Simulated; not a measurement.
Computed with an electronic-structure code, DFT PBE, scalar-relativistic, plane waves, PAW. Cutoff 420 eV, Γ-centred meshes of about 0.25 Å⁻¹ or finer for metals and 0.3 Å⁻¹ for insulators (2π included), Gaussian smearing. Collinear spin where magnetic atoms keep a moment.

These are static total energies at zero pressure.

Two forms of MnGe5 were relaxed alike.

A. (ferromagnetic moments up to 2.3 μB)

```
CELL_PARAMETERS angstrom
4.33591 0.00000 0.00000
0.00000 4.33591 0.00000
0.00000 0.00000 6.11835
ATOMIC_POSITIONS crystal
Mn 0.00000 0.00000 0.00000
Ge 0.00000 0.50000 0.77694
Ge 0.50000 0.50000 0.50000
Ge 0.50000 0.00000 0.77694
Ge 0.00000 0.50000 0.22306
Ge 0.50000 0.00000 0.22306
```

B. (ferromagnetic moments up to 1.1 μB)

```
CELL_PARAMETERS angstrom
-3.19589 3.19589 5.01030
3.19589 -3.19589 5.01030
3.19589 3.19589 -5.01030
ATOMIC_POSITIONS crystal
Mn 0.75000 0.75000 0.00000
Mn 0.25000 0.25000 0.00000
Ge 0.00472 0.20762 0.50000
Ge 0.99528 0.79238 0.50000
Ge 0.20762 0.70762 0.20290
Ge 0.79238 0.29238 0.79710
Ge 0.49528 0.99528 0.20290
Ge 0.50472 0.00472 0.79710
Ge 0.70762 0.50472 0.50000
Ge 0.29238 0.49528 0.50000
Ge 0.00000 0.00000 0.00000
Ge 0.50000 0.50000 0.00000
```

Question: Which would you expect to be lower, and how large is the difference?

Answer: B is lower, by 60 meV/atom. A has space group P4/mmm (No. 123), 19.2 Å³/atom and no gap on its mesh; B has space group I4/mcm (No. 140), 17.1 Å³/atom and no gap. Counting Ge atoms around Mn (those within 1.25 times the shortest such distance or 1.15 times the sum of covalent radii, 1.27 where that leaves under three), A has Mn 8 and B has Mn 10. The denser one is the lower, and pressure would at first widen the difference. Even the lower one lies +0.13 eV/atom against the reference forms of the elements (uncorrected), so neither is stable at this level. Both come from trial cells of a structure search.

The magnetic state reached may not be the lowest. Cells relaxed within their symmetry can be saddle points. Some structure types and database cells were kept out of the candidates from the start, so a known form may be missing.

Of two of the runs behind this (PBE cell relaxation; inputs of 6 to 12 atoms), the shorter needed 8.5 min of wall time and the longer 16 min, on one thread of Arm Neoverse V2. Launch command: `dft run input.yaml --threads 1 --pin off --max-ram 2560MiB --backend cpu --events-out ev --progress --plain --runs-dir out`. The hosts were shared, and the program was a development build.
